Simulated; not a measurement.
Theory: DFT PBE, scalar-relativistic, plane waves, PAW. All cells share a 420 eV cutoff and Γ-centred k meshes spaced at most about 0.3 Å⁻¹ (2π included). No spin polarisation in the final relaxations.

These are static total energies at zero pressure.

Compare these two cells of SiGeO₄, each relaxed at this level.

A.

Space group F-43m (No. 216). a = 7.729 Å, b = 7.729 Å, c = 7.729 Å, α = 90.00°, β = 90.00°, γ = 90.00°
```
atom  site  symmetry       x       y       z
  Si    4b      -43m  0.5000  0.0000  0.0000
  Ge    4d      -43m  0.2500  0.2500  0.7500
   O   16e       .3m  0.6207  0.1207  0.1207
```

B.

Space group Cmmm (No. 65). a = 6.130 Å, b = 6.204 Å, c = 2.798 Å, α = 90.00°, β = 90.00°, γ = 90.00°
| atom | site | symmetry | x | y | z |
| --- | --- | --- | --- | --- | --- |
| Si | 2a | mmm | 0.0000 | 0.0000 | 0.0000 |
| Ge | 2c | mmm | 0.5000 | 0.0000 | 0.5000 |
| O | 4g | 2mm | 0.7027 | 0.0000 | 0.0000 |
| O | 4j | m2m | 0.5000 | 0.3154 | 0.5000 |

Problem. Which would you expect to be lower, and how large is the difference?

Solution. A is lower, by 48 meV/atom. A has space group F-43m (No. 216), 19.2 Å³/atom and a gap of 4.04 eV on its mesh; B has Si and Ge ordered on rutile sites, space group Cmmm (No. 65), 8.9 Å³/atom and a gap of 2.72 eV. Counting O atoms around Ge and Si (those within 1.25 times the shortest such distance or 1.15 times the sum of covalent radii, 1.27 where that leaves under three), A has Si 4, Ge 4 and B has Si 6, Ge 6. The lower one is the more open, so pressure narrows the difference. Both come from invented guesses. A third cell relaxed alike, in I-4, lies 67 meV/atom below the lower of the two.

Kohn–Sham gaps at this level usually fall short of measured ones. Cells relaxed within their symmetry can be saddle points.

Cost: 3 of the runs behind this (PBE cell relaxation; inputs of 6 atoms) needed 28 to 73 s of wall time each, on one thread of Intel Xeon at 2.5 GHz (Skylake/Cascade Lake). Launch command: `dft run input.yaml --threads 1 --pin off --max-ram 2560MiB --backend cpu --events-out ev --progress --plain --runs-dir out`. The hosts were shared with other jobs. The program was a development build.
